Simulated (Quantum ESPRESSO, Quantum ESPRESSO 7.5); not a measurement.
# CaO, rock salt type, strained in the (001) plane, stepped through biaxial strain in the plane

What law, if any, do the results for CaO, rock salt type, strained in the (001) plane follow against biaxial strain in the plane?

Program: Quantum ESPRESSO 7.5. Level of theory: plane-wave DFT, PBE, GBRV ultrasoft pseudopotentials. Results are calculated unless marked as measured.

**1. Starting point**

The structure is cubic, space group Fm-3m (No. 225). The conventional cell has a = 4.840 Å, b = 4.840 Å, c = 4.840 Å, α = 90.00°, β = 90.00°, γ = 90.00°. Nearest to Ca lie 6 O at 2.42 Å. Nearest to O lie 6 Ca at 2.42 Å. Farther neighbours and most contacts between anions are not listed.

Set-up: The cubic cell is relaxed first; each member is held at its strain in the plane while the axis along [001] relaxes. pwcond (ikind = 0) gives the complex bands along [001] at three points across. Fixed occupations.

Members -2, -1, 0, 1 and 2 took the same steps and show in the table alone.

**2. Variable-cell relaxation of the reference**

The bulk crystal is relaxed in cell and atoms; the members are built on its lattice constants.

The input, ref.vc.in:

```
&control
  prefix = 'ref.vc'
  outdir = './out'
  pseudo_dir = './pseudo'
  nstep = 40
  forc_conv_thr = 0.001
  calculation = 'vc-relax'
/
&system
  ibrav = 0
  nat = 4
  ntyp = 2
  ecutwfc = 50
  ecutrho = 250
  occupations = 'fixed'
/
&electrons
  conv_thr = 1e-10
  mixing_beta = 0.6
  electron_maxstep = 120
/
&ions
/
&cell
  press_conv_thr = 0.2
/
ATOMIC_SPECIES
  Ca  40.0780  ca_pbe_v1.uspp.F.UPF
  O   15.9990  o_pbe_v1.2.uspp.F.UPF
CELL_PARAMETERS angstrom
  3.42239682094289 0.00000000000000 0.00000000000000
  0.00000000000000 3.42239682094289 0.00000000000000
  0.00000000000000 0.00000000000000 4.84000000000000
ATOMIC_POSITIONS crystal
  Ca  0.000000000000 0.000000000000 0.000000000000
  O   0.500000000000 0.500000000000 0.000000000000
  Ca  0.500000000000 0.500000000000 0.500000000000
  O   0.000000000000 0.000000000000 0.500000000000
K_POINTS automatic
  8 8 6 0 0 0
```

Run with:

```sh
$ OMP_NUM_THREADS=1 mpirun -n 4 pw.x -nk 4 -in ref.vc.in > ref.vc.out
```

Log:

```text
Program PWSCF v.7.5 starts
[citation notice left out]

     Parallel version (MPI & OpenMP), running on       4 processor cores
     Number of MPI processes:                 4
     Threads/MPI process:                     1

     MPI processes distributed on     1 nodes
[...]
Current dimensions of program PWSCF are:
     Max number of different atomic species (ntypx) = 10
     Max number of k-points (npk) =  40000
     Max angular momentum in pseudopotentials (lmaxx) =  4
     Found identity + ( -0.5000 -0.5000 -0.5000) symmetry
     This is a supercell, fractional translations are disabled
     Message from routine setup:
     using ibrav=0 with symmetry is DISCOURAGED, use correct ibrav instead

     K-points division:     npool     =       4
     Subspace diagonalization in iterative solution of the eigenvalue problem:
     a serial algorithm will be used

     G-vector sticks info
     --------------------
     sticks:   dense  smooth     PW     G-vecs:    dense   smooth      PW
     Sum         829     665    213                25411    18249    3059

     Using Slab Decomposition

     bravais-lattice index     =            0
     lattice parameter (alat)  =       6.4674  a.u.
     unit-cell volume          =     382.5628 (a.u.)^3
     number of atoms/cell      =            4
     number of atomic types    =            2
     number of electrons       =        32.00
     number of Kohn-Sham states=           16
     kinetic-energy cutoff     =      50.0000  Ry
     charge density cutoff     =     250.0000  Ry
     scf convergence threshold =      1.0E-10
     mixing beta               =       0.6000
     number of iterations used =            8  plain     mixing
     energy convergence thresh.=      1.0E-04
     force convergence thresh. =      1.0E-03
     press convergence thresh. =      2.0E-01
     Exchange-correlation= SLA  PW   PBE  PBE
                           (   1   4   3   4   0   0   0)
     nstep                     =           40

     celldm(1)=   6.467393  celldm(2)=   0.000000  celldm(3)=   0.000000
     celldm(4)=   0.000000  celldm(5)=   0.000000  celldm(6)=   0.000000

     crystal axes: (cart. coord. in units of alat)
               a(1) = (   1.000000   0.000000   0.000000 )
               a(2) = (   0.000000   1.000000   0.000000 )
               a(3) = (   0.000000   0.000000   1.414214 )

     reciprocal axes: (cart. coord. in units 2 pi/alat)
               b(1) = (  1.000000  0.000000  0.000000 )
               b(2) = (  0.000000  1.000000  0.000000 )
               b(3) = (  0.000000  0.000000  0.707107 )

     PseudoPot. # 1 for Ca read from file:
     ./pseudo/ca_pbe_v1.uspp.F.UPF
     Pseudo is Ultrasoft + core correction, Zval = 10.0
     Generated by new atomic code, or converted to UPF format
     Using radial grid of  845 points,  6 beta functions with:
                l(1) =   0
                l(2) =   0
                l(3) =   1
                l(4) =   1
                l(5) =   2
                l(6) =   2
     Q(r) pseudized with  8 coefficients,  rinner =    1.500   1.500   1.500
                                                       1.500   1.500

     PseudoPot. # 2 for O  read from file:
     ./pseudo/o_pbe_v1.2.uspp.F.UPF
     Pseudo is Ultrasoft + core correction, Zval =  6.0
     Generated by new atomic code, or converted to UPF format
     Using radial grid of  737 points,  5 beta functions with:
                l(1) =   0
                l(2) =   0
                l(3) =   1
                l(4) =   1
                l(5) =   2
     Q(r) pseudized with  8 coefficients,  rinner =    0.900   0.900   0.900
                                                       0.900   0.900

     atomic species   valence    mass     pseudopotential
     Ca               10.00    40.07800     Ca( 1.00)
     O                 6.00    15.99900     O ( 1.00)

     16 Sym. Ops., with inversion, found

   Cartesian axes

     site n.     atom                  positions (alat units)
         1        Ca     tau(   1) = (   0.0000000   0.0000000   0.0000000  )
         2        O      tau(   2) = (   0.5000000   0.5000000   0.0000000  )
         3        Ca     tau(   3) = (   0.5000000   0.5000000   0.7071068  )
         4        O      tau(   4) = (   0.0000000   0.0000000   0.7071068  )

     number of k points=    60
                       cart. coord. in units 2pi/alat
        k(    1) = (   0.0000000   0.0000000   0.0000000), wk =   0.0052083
        k(    2) = (   0.0000000   0.0000000   0.1178511), wk =   0.0104167
        k(    3) = (   0.0000000   0.0000000   0.2357023), wk =   0.0104167
        k(    4) = (   0.0000000   0.0000000  -0.3535534), wk =   0.0052083
        k(    5) = (   0.0000000   0.1250000   0.0000000), wk =   0.0208333
        k(    6) = (   0.0000000   0.1250000   0.1178511), wk =   0.0416667
        k(    7) = (   0.0000000   0.1250000   0.2357023), wk =   0.0416667
        k(    8) = (   0.0000000   0.1250000  -0.3535534), wk =   0.0208333
        k(    9) = (   0.0000000   0.2500000   0.0000000), wk =   0.0208333
        k(   10) = (   0.0000000   0.2500000   0.1178511), wk =   0.0416667
[...]
k(   60) = (  -0.5000000  -0.5000000  -0.3535534), wk =   0.0052083

     Dense  grid:    25411 G-vectors     FFT dimensions: (  36,  36,  48)

     Smooth grid:    18249 G-vectors     FFT dimensions: (  30,  30,  45)

     Estimated max dynamical RAM per process >      51.35 MB

     Estimated total dynamical RAM >     186.78 MB

     Check: negative core charge=   -0.000003

     Initial potential from superposition of free atoms

     starting charge      31.9891, renormalised to      32.0000
     Starting wfcs are   28 randomized atomic wfcs

     total cpu time spent up to now is        1.5 secs

     per-process dynamical memory:    36.0 Mb

     Self-consistent Calculation

     iteration #  1     ecut=    50.00 Ry     beta= 0.60
     Davidson diagonalization with overlap
     ethr =  1.00E-02,  avg # of iterations =  1.0

     total cpu time spent up to now is        2.0 secs

     total energy              =    -214.56616409 Ry
     estimated scf accuracy    <       1.01210597 Ry

     iteration #  2     ecut=    50.00 Ry     beta= 0.60
[...]
total energy              =    -214.73222850 Ry
     estimated scf accuracy    <       1.59310068 Ry

     iteration #  3     ecut=    50.00 Ry     beta= 0.60
[...]
total energy              =    -215.01996883 Ry
     estimated scf accuracy    <       0.00852215 Ry

[...]
Using Slab Decomposition

     bravais-lattice index     =            0
     lattice parameter (alat)  =       6.4674  a.u.
     unit-cell volume          =     380.1151 (a.u.)^3
     number of atoms/cell      =            4
     number of atomic types    =            2
     number of electrons       =        32.00
     number of Kohn-Sham states=           16
     kinetic-energy cutoff     =      50.0000  Ry
     charge density cutoff     =     250.0000  Ry
     scf convergence threshold =      1.0E-12
     mixing beta               =       0.6000
     number of iterations used =            8  plain     mixing
     press convergence thresh. =      2.0E-01
     Exchange-correlation= SLA  PW   PBE  PBE
                           (   1   4   3   4   0   0   0)

     celldm(1)=   6.467393  celldm(2)=   0.000000  celldm(3)=   0.000000
     celldm(4)=   0.000000  celldm(5)=   0.000000  celldm(6)=   0.000000

     crystal axes: (cart. coord. in units of alat)
               a(1) = (   0.997864   0.000000   0.000000 )
               a(2) = (   0.000000   0.997864   0.000000 )
               a(3) = (   0.000000   0.000000   1.411188 )

     reciprocal axes: (cart. coord. in units 2 pi/alat)
               b(1) = (  1.002141  0.000000  0.000000 )
               b(2) = (  0.000000  1.002141  0.000000 )
               b(3) = (  0.000000  0.000000  0.708623 )

     PseudoPot. # 1 for Ca read from file:
     ./pseudo/ca_pbe_v1.uspp.F.UPF
     Pseudo is Ultrasoft + core correction, Zval = 10.0
     Generated by new atomic code, or converted to UPF format
     Using radial grid of  845 points,  6 beta functions with:
                l(1) =   0
                l(2) =   0
                l(3) =   1
                l(4) =   1
                l(5) =   2
                l(6) =   2
     Q(r) pseudized with  8 coefficients,  rinner =    1.500   1.500   1.500
                                                       1.500   1.500

     PseudoPot. # 2 for O  read from file:
     ./pseudo/o_pbe_v1.2.uspp.F.UPF
     Pseudo is Ultrasoft + core correction, Zval =  6.0
     Generated by new atomic code, or converted to UPF format
     Using radial grid of  737 points,  5 beta functions with:
                l(1) =   0
                l(2) =   0
                l(3) =   1
                l(4) =   1
                l(5) =   2
     Q(r) pseudized with  8 coefficients,  rinner =    0.900   0.900   0.900
                                                       0.900   0.900

     atomic species   valence    mass     pseudopotential
     Ca               10.00    40.07800     Ca( 1.00)
     O                 6.00    15.99900     O ( 1.00)

     16 Sym. Ops., with inversion, found

   Cartesian axes

     site n.     atom                  positions (alat units)
         1        Ca     tau(   1) = (   0.0000000   0.0000000   0.0000000  )
         2        O      tau(   2) = (   0.4989318   0.4989318   0.0000000  )
         3        Ca     tau(   3) = (   0.4989318   0.4989318   0.7055942  )
         4        O      tau(   4) = (   0.0000000   0.0000000   0.7055942  )

     number of k points=    60
                       cart. coord. in units 2pi/alat
        k(    1) = (   0.0000000   0.0000000   0.0000000), wk =   0.0052083
        k(    2) = (   0.0000000   0.0000000   0.1181038), wk =   0.0104167
        k(    3) = (   0.0000000   0.0000000   0.2362075), wk =   0.0104167
        k(    4) = (   0.0000000   0.0000000  -0.3543113), wk =   0.0052083
        k(    5) = (   0.0000000   0.1252676   0.0000000), wk =   0.0208333
        k(    6) = (   0.0000000   0.1252676   0.1181038), wk =   0.0416667
        k(    7) = (   0.0000000   0.1252676   0.2362075), wk =   0.0416667
        k(    8) = (   0.0000000   0.1252676  -0.3543113), wk =   0.0208333
        k(    9) = (   0.0000000   0.2505352   0.0000000), wk =   0.0208333
        k(   10) = (   0.0000000   0.2505352   0.1181038), wk =   0.0416667
[...]
k(   60) = (  -0.5010705  -0.5010705  -0.3543113), wk =   0.0052083

     Dense  grid:    25313 G-vectors     FFT dimensions: (  36,  36,  45)

     Smooth grid:    18209 G-vectors     FFT dimensions: (  30,  30,  45)

     Estimated max dynamical RAM per process >      51.28 MB

     Estimated total dynamical RAM >     186.57 MB

     Check: negative core charge=   -0.000003

     Initial potential from superposition of free atoms

     starting charge      31.9891, renormalised to      32.0000
     Starting wfcs are   28 randomized atomic wfcs

     total cpu time spent up to now is       24.7 secs

     per-process dynamical memory:    43.0 Mb

     Self-consistent Calculation

     iteration #  1     ecut=    50.00 Ry     beta= 0.60
     Davidson diagonalization with overlap
     ethr =  1.00E-06,  avg # of iterations =  5.3

     total cpu time spent up to now is       25.8 secs

     total energy              =    -214.59373387 Ry
     estimated scf accuracy    <       0.97754443 Ry

[...]
iteration # 19     ecut=    50.00 Ry     beta= 0.60
[...]
End of self-consistent calculation

          k = 0.0000 0.0000 0.0000 (  2277 PWs)   bands (ev):

   -30.0822 -29.9578 -11.4245 -11.0708 -11.0708 -10.8551 -10.8551 -10.8551
    -7.8271  -7.5900   6.3145   7.2445   7.2445   7.6214   7.6214   7.6214

          k = 0.0000 0.0000 0.1181 (  2285 PWs)   bands (ev):

   -30.0738 -29.9660 -11.4318 -11.0564 -11.0564 -10.9529 -10.8695 -10.8695
    -7.7060  -7.5155   6.1759   7.1926   7.2459   7.2459   7.5639   7.5639

          k = 0.0000 0.0000 0.2362 (  2272 PWs)   bands (ev):

   -30.0508 -29.9885 -11.4206 -11.1579 -11.0169 -11.0169 -10.9091 -10.9091
    -7.4689  -7.3735   5.9456   6.4400   7.2640   7.2640   7.4383   7.4383

          k = 0.0000 0.0000-0.3543 (  2236 PWs)   bands (ev):

   -30.0196 -30.0195 -11.3344 -11.3344 -10.9630 -10.9630 -10.9630 -10.9630
    -7.3286  -7.3286   5.9713   5.9714   7.3253   7.3253   7.3254   7.3254

          k = 0.0000 0.1253 0.0000 (  2271 PWs)   bands (ev):

   -30.0728 -29.9577 -11.3983 -11.1668 -11.0547 -10.9815 -10.8717 -10.8551
    -7.6880  -7.4852   6.3369   6.9339   7.1240   7.2279   7.4490   7.5517

          k = 0.0000 0.1253 0.1181 (  2271 PWs)   bands (ev):

   -30.0649 -29.9653 -11.4398 -11.1178 -11.0894 -11.0413 -10.8684 -10.8623
    -7.5780  -7.4135   6.1725   6.9560   6.9745   7.1225   7.3598   7.3967

[...]
highest occupied level (ev):     7.6214

!    total energy              =    -215.02816044 Ry
     estimated scf accuracy    <          6.2E-13 Ry

     The total energy is the sum of the following terms:
     one-electron contribution =     -53.15129160 Ry
     hartree contribution      =      42.19606071 Ry
     xc contribution           =     -38.77615840 Ry
     ewald contribution        =    -165.29677115 Ry

     convergence has been achieved in  19 iterations

     Forces acting on atoms (cartesian axes, Ry/au):

     atom    1 type  1   force =     0.00000000    0.00000000    0.00000000
     atom    2 type  2   force =     0.00000000    0.00000000    0.00000000
     atom    3 type  1   force =     0.00000000    0.00000000    0.00000000
     atom    4 type  2   force =     0.00000000    0.00000000    0.00000000

     Total force =     0.000000     Total SCF correction =     0.000000

     Computing stress (Cartesian axis) and pressure

          total   stress  (Ry/bohr**3)                   (kbar)     P=        0.04
   0.00000028   0.00000000   0.00000000            0.04        0.00        0.00
   0.00000000   0.00000028   0.00000000            0.00        0.04        0.00
   0.00000000   0.00000000   0.00000031            0.00        0.00        0.05

[...]
=------------------------------------------------------------------------------=
   JOB DONE.
=------------------------------------------------------------------------------=
```

Run time: 39 s. Hardware: 4 MPI ranks of Intel Xeon Platinum 8375C at 2.90GHz (Ice Lake), shared host; peak memory 0.38 GiB.

The steps of the relaxation:

```csv
step,energy less that of the first step (eV),largest force (eV/Å),volume (Å³)
1,0.0000,0.0000,56.69
2,-0.0006,0.0000,56.50
3,-0.0008,0.0000,56.33
4,-0.0004,0.0000,56.33
```

```
conventional cell, symmetrised  before  after  change
                         a (Å)   4.840  4.830  -0.2 %
                         b (Å)   4.840  4.830  -0.2 %
                         c (Å)   4.840  4.830  -0.2 %
              volume (Å³/atom)   14.17  14.08  -0.6 %
```

Final coordinates:

```xyz
4
Lattice="3.4151 0.0000 0.0000 0.0000 3.4151 0.0000 0.0000 0.0000 4.8296" Properties=species:S:1:pos:R:3 pbc="T T T"
Ca    0.0000    0.0000    0.0000
O     1.7075    1.7075    0.0000
Ca    1.7075    1.7075    2.4148
O     0.0000    0.0000    2.4148
```

 The last row is no step: it is a fresh SCF in the final cell with a new plane-wave basis, +0 meV from the row before.

This step gave:

- free energy: -2925.6072 eV
- valence top, on the run's zero: 7.621 eV

(Continued in part 2 of 6.)

[Logs are printed without paths, hosts, clocks, repeated set-up lines and the standing remarks that a program may print on its own settings, such as how far it seeks lower states.]

[Hosts, paths, dates, database ids (printed as entryN), source tags and the programs' standing remarks are cut or masked in the printed files.]

[Maps of the electrostatic potential energy from the unnamed code leave out the sawtooth potential of an applied field or a dipole correction, so their vacuum need not be flat; planar profiles and work functions include it.]
